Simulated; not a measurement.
This guess for Mo2W3 is about to be relaxed.

Space group I4/mmm (No. 139). a = 3.200 Å, b = 3.200 Å, c = 16.000 Å, α = 90.00°, β = 90.00°, γ = 90.00°
```
atom  site  symmetry       x       y       z
  Mo    4e       4mm  0.0000  0.0000  0.4000
   W    4e       4mm  0.0000  0.0000  0.2000
   W    2a     4/mmm  0.0000  0.0000  0.0000
```

Computed with DFT PBE, scalar-relativistic, plane waves, PAW. Cutoff 420 eV, Gaussian smearing, Γ-centred meshes. Cell and atoms relax first on a coarse mesh, the cell is then made exact in the group found at 0.06 to 0.08 Å, and last on a converged mesh; the steps can't lower the symmetry of their start. No spin polarisation.

A guess keeps its type if space group and coordination stay and the shape of the cell changes little (axis ratios within about 15 %, angles within 6°); the volume may change.

Q: Does it keep its structure type, or change into something else?

A: It keeps its type. The symmetry stays I4/mmm (No. 139). The volume per atom shrinks by 2.4 %, from 16.4 to 16.0 Å³. The shortest distance goes from 2.77 Å (Mo–W and W–W) to 2.75 Å (Mo–W). The ratio c/a of the conventional cell changes by a factor of 1.00. Counting neighbours within 15 % of an atom's shortest distance, the start has Mo 8, W 8 and the end Mo 8, W 8.

The last run used a 14×14×14 mesh for its 5-atom cell and Gaussian smearing of 0.10 eV. Spin–orbit coupling, which can matter for W, is left out. Symmetry constrained the relaxation, so the result can be a saddle point.

Wall-clock times with 5 atoms in the input, where recorded: PBE single point, 65 s; PBE cell relaxation (2 runs), 50 s to 6.8 min each. They ran on one thread of Intel Xeon at 2.5 GHz (Skylake/Cascade Lake). Launch command: `dft run input.yaml --threads 1 --pin off --max-ram 2560MiB --backend cpu --events-out ev --progress --plain --runs-dir out`. The times give a sense of scale, and aren't a controlled comparison. The hosts were shared, and the program was a development build.
